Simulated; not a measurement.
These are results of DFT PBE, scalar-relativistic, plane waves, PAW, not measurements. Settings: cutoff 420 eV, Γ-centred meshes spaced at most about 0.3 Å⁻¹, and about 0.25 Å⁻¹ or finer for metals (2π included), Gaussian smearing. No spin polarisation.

These are static total energies at zero pressure.

Compare these two cells of ScSn₃Se, each relaxed at this level.

A.

```
CELL_PARAMETERS angstrom
5.56338 0.00000 0.00000
0.00000 5.56338 0.00000
0.00000 0.00000 5.56338
ATOMIC_POSITIONS crystal
Sc 0.50000 0.50000 0.50000
Sn 0.00000 0.50000 0.50000
Sn 0.50000 0.00000 0.50000
Sn 0.50000 0.50000 0.00000
Se 0.00000 0.00000 0.00000
```

B.

```
CELL_PARAMETERS angstrom
5.42686 0.00000 0.00000
0.00000 5.42686 0.00000
0.00000 0.00000 5.42686
ATOMIC_POSITIONS crystal
Sc 0.00000 0.00000 0.00000
Sn 0.00000 0.50000 0.50000
Sn 0.50000 0.50000 0.00000
Sn 0.50000 0.00000 0.50000
Se 0.50000 0.50000 0.50000
```

Question: Which arrangement of the elements on these sites is preferred, and by what margin?

Answer: B is lower, by 57 meV/atom. The two share one framework of sites and differ in which element sits where. A has the antiperovskite type, space group Pm-3m (No. 221), 34.4 Å³/atom and no gap on its mesh; B has the antiperovskite type, space group Pm-3m (No. 221), 32.0 Å³/atom and no gap. Counting Sc or Sn atoms around Se (for each partner element, those within 1.25 times its shortest distance or 1.15 times the sum of covalent radii, where it is the nearest in units of that sum or under 1.3; the shortest distance is added where it is long for a bond), A has Se 12 from 3.9 Å and B has Se 6. The denser one is the lower, and pressure would at first widen the difference. Even the lower one lies +0.39 eV/atom against the reference forms of the elements (uncorrected), so neither is stable at this level. Both come from invented guesses. The lowest form computed isn't among them: it has space group P-6m2 (No. 187), 26.6 Å³/atom and lies 0.79 eV/atom below the best shown.

A magnetic state wasn't ruled out in cells without spin, among them Pm-3m at 34.4 Å³/atom, Pm-3m at 32.0 Å³/atom.
